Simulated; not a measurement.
This guess for Be3ZnTe4 is about to be relaxed.

Space group P-43m (No. 215). a = 5.590 Å, b = 5.590 Å, c = 5.590 Å, α = 90.00°, β = 90.00°, γ = 90.00°
```csv
atom,site,symmetry,x,y,z
Be,3d,-42.m,0.0000,0.5000,0.0000
Zn,1b,-43m,0.5000,0.5000,0.5000
Te,4e,.3m,0.2500,0.7500,0.7500
```

Level of theory: DFT PBE, scalar-relativistic, plane waves, PAW. Cutoff 420 eV, Gaussian smearing, Γ-centred meshes. Cell and atoms relax first on a coarse mesh and then on a converged one. In between, the cell is made exact in the group found at 0.06 Å. The steps can't lower the symmetry of their start. No spin polarisation.

A guess keeps its type if space group and coordination stay and the shape of the cell changes little (axis ratios within about 15 %, angles within 6°); the volume may change.

Question: Does it keep its structure type, or change into something else?

Answer: It keeps its type. The symmetry stays P-43m (No. 215). The volume per atom grows by 11.5 %, from 21.8 to 24.3 Å³. The shortest distance goes from 2.42 Å (Be–Te and Zn–Te) to 2.48 Å (Be–Te). Counting neighbours within 15 % of an atom's shortest distance, the start has Be 4, Te 4, Zn 4 and the end Be 4, Te 4, Zn 4.

The last run used a 6×6×6 mesh for its 8-atom cell and Gaussian smearing of 0.02 eV. Spin–orbit coupling, which can matter for Te, is left out. Symmetry constrained the relaxation, so the result can be a saddle point.

Wall-clock times with 8 atoms in the input, where recorded: PBE single point, 4.3 s; PBE cell relaxation (2 runs), 22 to 43 s each. They ran on one thread of Intel Xeon 6975P-C (Granite Rapids). Launch command: `dft run input.yaml --threads 1 --pin off --max-ram 2560MiB --backend cpu --events-out ev --progress --plain --runs-dir out`. Each time covers all that its run computed. The hosts were shared, and the program was a development build.
